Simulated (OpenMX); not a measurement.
# Au (P4/mmm) in OpenMX: a series of runs

The runs below take Au through single point, with PBE.

Program: OpenMX 3.8.5. These are calculated values, not measurements. Logs are shortened: lines on timing, memory, paths and dates and some standing lists are left out, and cuts for length are marked.

## (1) The structure

The structure is tetragonal, space group P4/mmm (No. 123). The conventional cell has a = 2.638 Å, b = 2.638 Å, c = 2.748 Å, α = 90.00°, β = 90.00°, γ = 90.00°. Au (site symmetry 4/mmm) is surrounded by 6 Au at 2.64 to 2.75 Å.

The cell was built by a generator and needn't be a form met in nature.

## (2) Single point, PBE

Contents of Au.dat:

```
System.CurrrentDirectory             ./
System.Name                          Au
DATA.PATH                            ./DFT_DATA13
level.of.stdout                      1
level.of.fileout                     0
Species.Number                       1
<Definition.of.Atomic.Species
  Au  Au7.0-s3p2d2f1         Au_PBE13
Definition.of.Atomic.Species>

Atoms.Number                         1
Atoms.SpeciesAndCoordinates.Unit     FRAC
<Atoms.SpeciesAndCoordinates
    1  Au    0.5000000000    0.5000000000    0.5000000000   8.500  8.500
Atoms.SpeciesAndCoordinates>

Atoms.UnitVectors.Unit               Ang
<Atoms.UnitVectors
     2.6384736000    0.0000000000    0.0000000000
     0.0000000000    2.6384736000    0.0000000000
     0.0000000000    0.0000000000    2.7484100000
Atoms.UnitVectors>

scf.XcType                           GGA-PBE
scf.SpinPolarization                 off
scf.ElectronicTemperature            580.226
scf.energycutoff                     400.0
scf.maxIter                          100
scf.EigenvalueSolver                 band
scf.Kgrid                            7 7 7
scf.Mixing.Type                      rmm-diisk
scf.Init.Mixing.Weight               0.05
scf.Min.Mixing.Weight                0.001
scf.Max.Mixing.Weight                0.3
scf.Mixing.History                   25
scf.Mixing.StartPulay                8
scf.criterion                        1.0e-8
scf.stress.tensor                    on
MD.Type                              nomd
```

Potentials or basis: OpenMX 2013 PBE set, Au7.0-s3p2d2f1, grid cutoff 400 Ry.

The run is started by

```sh
$ openmx Au.dat -nt 1 > Au.std
```

Au.out:

```text
Required cutoff energy (Ryd) for 3D-grids = 400.0000
      Used cutoff energy (Ryd) for 3D-grids = 406.5337, 406.5337, 374.6614
  Num. of grids of a-, b-, and c-axes = 32, 32, 32

  Num.Grid1.    32
  Num.Grid2.    32
  Num.Grid3.    32

  Cell_Volume =    129.117031733617 (Bohr^3)
  GridVol     =      0.003940339103 (Bohr^3)
  Cell vectors (bohr) of the grid cell (gtv)
    gtv_a =  0.155812254128,  0.000000000000,  0.000000000000
    gtv_b =  0.000000000000,  0.155812254128,  0.000000000000
    gtv_c =  0.000000000000,  0.000000000000,  0.162304431383
    |gtv_a| =  0.155812254128
    |gtv_b| =  0.155812254128
    |gtv_c| =  0.162304431383

***********************************************************

***********************************************************
                  SCF history at MD= 1
***********************************************************

   SCF=   1  NormRD=  1.000000000000  Uele= -16.182709988626
   SCF=   2  NormRD=  0.800598124307  Uele= -16.247795088260
   SCF=   3  NormRD=  0.610809887130  Uele= -16.396999011960
   SCF=   4  NormRD=  0.349351722923  Uele= -16.627936232055
   SCF=   5  NormRD=  0.227827014695  Uele= -16.726398307001
   SCF=   6  NormRD=  0.156473931439  Uele= -16.770586099236
   SCF=   7  NormRD=  0.109100887629  Uele= -16.791535061625
   SCF=   8  NormRD=  0.076283619542  Uele= -16.802143610390
   SCF=   9  NormRD=  0.003005324182  Uele= -16.815076855920
   SCF=  10  NormRD=  0.000227991002  Uele= -16.817529160761
   SCF=  11  NormRD=  0.000013772068  Uele= -16.817470796785
   SCF=  12  NormRD=  0.000000947440  Uele= -16.817469881202
   SCF=  13  NormRD=  0.000000087152  Uele= -16.817469607553
   SCF=  14  NormRD=  0.000000003251  Uele= -16.817469550907
   SCF=  15  NormRD=  0.000000000314  Uele= -16.817469548145

***********************************************************
        Total energy (Hartree) at MD = 1
***********************************************************

  Uele.        -16.817469548145

  Ukin.         39.393077041382
  UH0.       -1307.586456870747
  UH1.           0.008079550201
  Una.         -29.262091262957
  Unl.         -11.256629935995
  Uxc0.         -7.812414065276
  Uxc1.         -7.812414065276
  Ucore.      1218.771068769457
  Uhub.          0.000000000000
  Ucs.           0.000000000000
  Uzs.           0.000000000000
  Uzo.           0.000000000000
  Uef.           0.000000000000
  UvdW           0.000000000000
  Utot.       -105.557780839212

  Note:
[... 19 lines left out ...]
  (see also PRB 72, 045121(2005) for the energy contributions)

  Chemical potential (Hartree)      -0.164499459253

***********************************************************
           Eigenvalues (Hartree) of SCF KS-eq.
***********************************************************

   Chemical Potential (Hatree) =  -0.16449945925279
   Number of States            =  16.99999999999999
   Eigenvalues
              Up-spin           Down-spin

   kloop=0
   k1=  -0.42857 k2=  -0.42857 k3=  -0.42857

    1   -2.24965145442101  -2.24965145442101
    2   -2.24956850311696  -2.24956850311696
    3   -2.24479856943208  -2.24479856943208
    4   -0.37258848939299  -0.37258848939299
    5   -0.35954447495499  -0.35954447495499
    6   -0.35625615387801  -0.35625615387801
    7   -0.19322950640105  -0.19322950640105
    8   -0.18441738451218  -0.18441738451218
    9    0.06215010559015   0.06215010559015
   10    0.17606552226141   0.17606552226141
   11    0.17654242648282   0.17654242648282
   12    0.21999817104089   0.21999817104089
   13    0.41113237306551   0.41113237306551
   14    0.71616981676855   0.71616981676855
   15    0.72027530035612   0.72027530035612
   [... 11 higher levels ...]

   kloop=1
   k1=  -0.42857 k2=  -0.42857 k3=  -0.28571

    1   -2.24973166675096  -2.24973166675096
    2   -2.24972176641837  -2.24972176641837
    3   -2.24245855983693  -2.24245855983693
    4   -0.38139166304451  -0.38139166304451
    5   -0.33642804851093  -0.33642804851093
    6   -0.33350901635635  -0.33350901635635
    7   -0.25912497011443  -0.25912497011443
    8   -0.18678997333050  -0.18678997333050
    9   -0.00626733567463  -0.00626733567463
   10    0.11679811628614   0.11679811628614
   11    0.20227205521704   0.20227205521704
   12    0.27498901823753   0.27498901823753
   13    0.49768080637391   0.49768080637391
   14    0.69550776670724   0.69550776670724
   15    0.70002189142411   0.70002189142411
   [... 11 higher levels ...]

   [... 169 further k-points ...]

   kloop=171
   k1=   0.00000 k2=  -0.00000 k3=   0.00000

    1   -2.24020127795879  -2.24020127795879
    2   -2.24020100684996  -2.24020100684996
    3   -2.23990560883476  -2.23990560883476
    4   -0.47902877661590  -0.47902877661590
    5   -0.40312803037642  -0.40312803037642
    6   -0.39166745703054  -0.39166745703054
    7   -0.22253094179314  -0.22253094179314
    8   -0.22253074865797  -0.22253074865797
    9   -0.21589825215083  -0.21589825215083
   10    0.32524996788425   0.32524996788425
   11    0.39079242343636   0.39079242343636
   12    0.39079246272856   0.39079246272856
   13    0.59656063204022   0.59656063204022
   14    1.26593675226201   1.26593675226201
   15    1.31767902139116   1.31767902139116
   [... 11 higher levels ...]

***********************************************************
                   Mulliken populations
***********************************************************

  Total spin moment (muB)   0.000000000

                    Up spin      Down spin     Sum           Diff
      1   Au      8.500000000  8.500000000  17.000000000   0.000000000

 Sum of MulP: up   =     8.50000 down          =     8.50000
              total=    17.00000 ideal(neutral)=    17.00000

  Decomposed Mulliken populations

    1   Au          Up spin      Down spin     Sum           Diff
            multiple
  s           0    0.390749888  0.390749888   0.781499777   0.000000000
   sum over m      0.390749888  0.390749888   0.781499777   0.000000000
  s           1    0.005894515  0.005894515   0.011789030   0.000000000
   sum over m      0.005894515  0.005894515   0.011789030   0.000000000
  s           2    0.001237968  0.001237968   0.002475936   0.000000000
   sum over m      0.001237968  0.001237968   0.002475936   0.000000000
   sum over m+mul  0.397882372  0.397882372   0.795764743   0.000000000
  px          0    0.989696773  0.989696773   1.979393546   0.000000000
  py          0    0.989696813  0.989696813   1.979393626   0.000000000
  pz          0    0.990364994  0.990364994   1.980729989   0.000000000
   sum over m      2.969758581  2.969758581   5.939517162   0.000000000
  px          1    0.106458325  0.106458325   0.212916650   0.000000000
  py          1    0.106458542  0.106458542   0.212917083   0.000000000
  pz          1    0.103677205  0.103677205   0.207354409   0.000000000
   sum over m      0.316594071  0.316594071   0.633188143   0.000000000
   sum over m+mul  3.286352652  3.286352652   6.572705305   0.000000000
  d3z^2-r^2   0    0.919624109  0.919624109   1.839248217   0.000000000
  dx^2-y^2    0    0.915381750  0.915381750   1.830763500   0.000000000
  dxy         0    0.977871402  0.977871402   1.955742804   0.000000000
  dxz         0    0.979569953  0.979569953   1.959139905   0.000000000
  dyz         0    0.979569945  0.979569945   1.959139890   0.000000000
   sum over m      4.772017158  4.772017158   9.544034317   0.000000000
  d3z^2-r^2   1   -0.004783657 -0.004783657  -0.009567314   0.000000000
  dx^2-y^2    1   -0.004690998 -0.004690998  -0.009381997   0.000000000
  dxy         1    0.003719116  0.003719116   0.007438231   0.000000000
  dxz         1    0.003959997  0.003959997   0.007919994   0.000000000
  dyz         1    0.003959984  0.003959984   0.007919968   0.000000000
   sum over m      0.002164441  0.002164441   0.004328883   0.000000000
   sum over m+mul  4.774181600  4.774181600   9.548363200   0.000000000
  f5z^2-3r^2  0    0.006425895  0.006425895   0.012851789   0.000000000
  f5xz^2-xr^2 0    0.006001087  0.006001087   0.012002174   0.000000000
  f5yz^2-yr^2 0    0.006001115  0.006001115   0.012002230   0.000000000
  fzx^2-zy^2  0    0.007523758  0.007523758   0.015047516   0.000000000
  fxyz        0    0.001367365  0.001367365   0.002734731   0.000000000
  fx^3-3*xy^2 0    0.007132076  0.007132076   0.014264152   0.000000000
  f3yx^2-y^3  0    0.007132080  0.007132080   0.014264160   0.000000000
   sum over m      0.041583376  0.041583376   0.083166752   0.000000000
   sum over m+mul  0.041583376  0.041583376   0.083166752   0.000000000

***********************************************************
       xyz-coordinates (Ang) and forces (Hartree/Bohr)
***********************************************************

<coordinates.forces
  1
    1    Au     1.31924   1.31924   1.37420  -0.000000000001  0.000000000000 -0.000000000000
coordinates.forces>

***********************************************************
       Fractional coordinates of the final structure
***********************************************************

     1     Au     0.50000000000000   0.50000000000000   0.50000000000000
```

Au.std:

```text
*******************************************************
 Welcome to OpenMX   Ver. 3.8.5
 Copyright (C), 2002-2014, T. Ozaki
 OpenMX comes with ABSOLUTELY NO WARRANTY.
 This is free software, and you are welcome to
 redistribute it under the constitution of the GNU-GPL.
*******************************************************
[... 203 lines left out ...]
  Uzs   =       0.000000000000
  Uzo   =       0.000000000000
  Uef   =       0.000000000000
  UvdW  =       0.000000000000
  Utot  =    -105.557780839212

*******************************************************
             MD or geometry opt. at MD = 1
*******************************************************

outputting data on grids to files...

The calculation was normally finished.
```

Wall time 58 s (1 thread of Arm Neoverse V1, shared host); peak memory 0.66 GiB.

Results:

* Free energy: -2872.3772 eV
* Pressure: 13.5 GPa
* Band gap on the k mesh: none (metal or under the smearing width)

Caveat: the basis of atomic orbitals isn't converged, which shifts pressures, moduli and gaps. Spin-orbit coupling is left out, which matters for the levels of Au.

## (3) Single point, PBE

This run uses another cell than the first one, of 19.94 Å³/atom, 1.042 times its volume.

Au.dat, as its differences from that of step 2:

```diff
@@ -18,4 +18,4 @@
 <Atoms.UnitVectors
-     2.6384736000    0.0000000000    0.0000000000
-     0.0000000000    2.6384736000    0.0000000000
+     2.6934418000    0.0000000000    0.0000000000
+     0.0000000000    2.6934418000    0.0000000000
      0.0000000000    0.0000000000    2.7484100000
```

Potentials or basis: OpenMX 2013 PBE set, Au7.0-s3p2d2f1, grid cutoff 400 Ry.

The run is started by

```sh
$ openmx Au.dat -nt 1 > Au.std
```

Au.out:

```text
Required cutoff energy (Ryd) for 3D-grids = 400.0000
      Used cutoff energy (Ryd) for 3D-grids = 390.1098, 390.1098, 374.6614
  Num. of grids of a-, b-, and c-axes = 32, 32, 32

  Num.Grid1.    32
  Num.Grid2.    32
  Num.Grid3.    32

  Cell_Volume =    134.552948434207 (Bohr^3)
  GridVol     =      0.004106230116 (Bohr^3)
  Cell vectors (bohr) of the grid cell (gtv)
    gtv_a =  0.159058342756,  0.000000000000,  0.000000000000
    gtv_b =  0.000000000000,  0.159058342756,  0.000000000000
    gtv_c =  0.000000000000,  0.000000000000,  0.162304431383
    |gtv_a| =  0.159058342756
    |gtv_b| =  0.159058342756
    |gtv_c| =  0.162304431383

***********************************************************

[... 174 lines left out ...]
   sum over m      4.777841190  4.777841190   9.555682379   0.000000000
  d3z^2-r^2   1   -0.003060903 -0.003060903  -0.006121806   0.000000000
  dx^2-y^2    1   -0.003163670 -0.003163670  -0.006327340   0.000000000
  dxy         1    0.003800323  0.003800323   0.007600646   0.000000000
  dxz         1    0.003817450  0.003817450   0.007634899   0.000000000
  dyz         1    0.003817440  0.003817440   0.007634880   0.000000000
   sum over m      0.005210639  0.005210639   0.010421279   0.000000000
   sum over m+mul  4.783051829  4.783051829   9.566103658   0.000000000
  f5z^2-3r^2  0    0.005998424  0.005998424   0.011996848   0.000000000
  f5xz^2-xr^2 0    0.005745632  0.005745632   0.011491264   0.000000000
  f5yz^2-yr^2 0    0.005745657  0.005745657   0.011491314   0.000000000
  fzx^2-zy^2  0    0.006439721  0.006439721   0.012879442   0.000000000
  fxyz        0    0.001289752  0.001289752   0.002579505   0.000000000
  fx^3-3*xy^2 0    0.006281475  0.006281475   0.012562950   0.000000000
  f3yx^2-y^3  0    0.006281480  0.006281480   0.012562961   0.000000000
   sum over m      0.037782141  0.037782141   0.075564283   0.000000000
   sum over m+mul  0.037782141  0.037782141   0.075564283   0.000000000

***********************************************************
       xyz-coordinates (Ang) and forces (Hartree/Bohr)
***********************************************************

<coordinates.forces
  1
    1    Au     1.34672   1.34672   1.37420  -0.000000000000 -0.000000000000  0.000000000000
coordinates.forces>

***********************************************************
       Fractional coordinates of the final structure
***********************************************************

     1     Au     0.50000000000000   0.50000000000000   0.50000000000000
```

Au.std:

```text
*******************************************************
 Welcome to OpenMX   Ver. 3.8.5
 Copyright (C), 2002-2014, T. Ozaki
 OpenMX comes with ABSOLUTELY NO WARRANTY.
 This is free software, and you are welcome to
 redistribute it under the constitution of the GNU-GPL.
*******************************************************
[... 203 lines left out ...]
  Uzs   =       0.000000000000
  Uzo   =       0.000000000000
  Uef   =       0.000000000000
  UvdW  =       0.000000000000
  Utot  =    -105.560209014842

*******************************************************
             MD or geometry opt. at MD = 1
*******************************************************

outputting data on grids to files...

The calculation was normally finished.
```

Wall time 55 s (1 thread of Arm Neoverse V1, shared host); peak memory 0.65 GiB.

What came out:

```
Free energy            : -2872.4436 eV
Pressure               : 6.4 GPa
Band gap on the k mesh : none (metal or under the smearing width)
```

Caveat: the basis of atomic orbitals isn't converged, which shifts pressures, moduli and gaps.

## (4) Single point, PBE

This run uses another cell than the first one, of 20.76 Å³/atom, 1.085 times its volume.

Au.dat, as its differences from that of step 3:

```diff
@@ -18,4 +18,4 @@
 <Atoms.UnitVectors
-     2.6934418000    0.0000000000    0.0000000000
-     0.0000000000    2.6934418000    0.0000000000
+     2.7484100000    0.0000000000    0.0000000000
+     0.0000000000    2.7484100000    0.0000000000
      0.0000000000    0.0000000000    2.7484100000
```

The run is started by

```sh
$ openmx Au.dat -nt 1 > Au.std
```

Wall time 55 s (1 thread of Arm Neoverse V1, shared host); peak memory 0.63 GiB.

The run converged. Its results:

```yaml
Free_energy: -2872.4669 eV
Pressure: 1.1 GPa
Band_gap_on_the_k_mesh: none (metal or under the smearing width)
```

Levels at points of the mesh, in eV from the Fermi level:
| k point | band 6 | band 7 | band 8 | band 9 | band 10 | band 11 | band 12 | band 13 |
| --- | --- | --- | --- | --- | --- | --- | --- | --- |
| (0.00, 0.00, 0.00) | -5.74 | -1.55 | -1.55 | -1.55 | 14.03 | 14.03 | 14.03 | 20.57 |

Caveat: the basis of atomic orbitals isn't converged, which shifts pressures, moduli and gaps.

[end of part 1 of 2]
